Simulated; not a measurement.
**NbN at a changed volume — quadrupolar parameters**

The cell is a COD entry, relaxed with PBE at fixed cell and then changed (volume scaled by 1.02, ions relaxed).

```yaml
crystal:
  lattice:
    - [2.98665, 0.00000, 0.00000]
    - [-1.49333, 2.58652, 0.00000]
    - [0.00000, 0.00000, 5.57468]
  atoms:
    - { symbol: Nb, position: [0.33333, 0.66667, 0.25000] }
    - { symbol: Nb, position: [0.66667, 0.33333, 0.75000] }
    - { symbol: N, position: [0.00000, 0.00000, 0.00000] }
    - { symbol: N, position: [0.00000, 0.00000, 0.50000] }
```

Sites (sets of like atoms) are named by element and the number of their first atom in this list.

Level of theory: DFT, PBE, plane waves and PAW, scalar-relativistic, collinear spin, 420 eV cutoff, Γ-centred 18×18×9 k-points, Fermi–Dirac smearing 0.05 eV. Start moments as typed (μB): 2 on each Nb, none on the rest.

Conventions: |V_zz| ≥ |V_yy| ≥ |V_xx|, η = (V_xx − V_yy)/V_zz, C_Q = eQV_zz/h. ν_Q = 3|C_Q|/[2I(2I − 1)].

⁹³Nb: I = 9/2, Q = -320.0 mb; 14N: I = 1, Q = 20.44 mb. Nuclear quadrupole moments: year-2017 set (Pyykkö).

| site | atoms (order as listed) | first shell | C_Q (MHz) | η | ν_Q (MHz) |
| --- | --- | --- | --- | --- | --- |
| Nb | 1, 2 | 6 N at 2.22 Å | -30.3 | 0.00 | 1.26 |
| N | 3, 4 | 6 Nb at 2.22 Å | -0.387 | 0.00 | 0.581 |

An axis of threefold or higher order runs through Nb and N, so V_zz lies along it and η is zero.

The run finds no gap above 0.1 eV (a metal, or nearly one), so the gradients can move by 10 % or more with the k-mesh. Without spin–orbit coupling (the program notes it for Nb) the gradients can shift by some per cent, and by up to a factor of two, as the program warns. The start moments die out, and the run ends without spin.

Timing: the run behind this (4 atoms in its input) took 19 s (wall time) on one thread of AMD EPYC 9R14 (Zen 4), with a peak memory of 0.64 GiB. Launch command: `dft run input.yaml --threads 1 --pin off --max-ram 3072MiB --backend cpu --events-out ev --progress --plain --runs-dir out`. The host was shared, and the program was a development build.
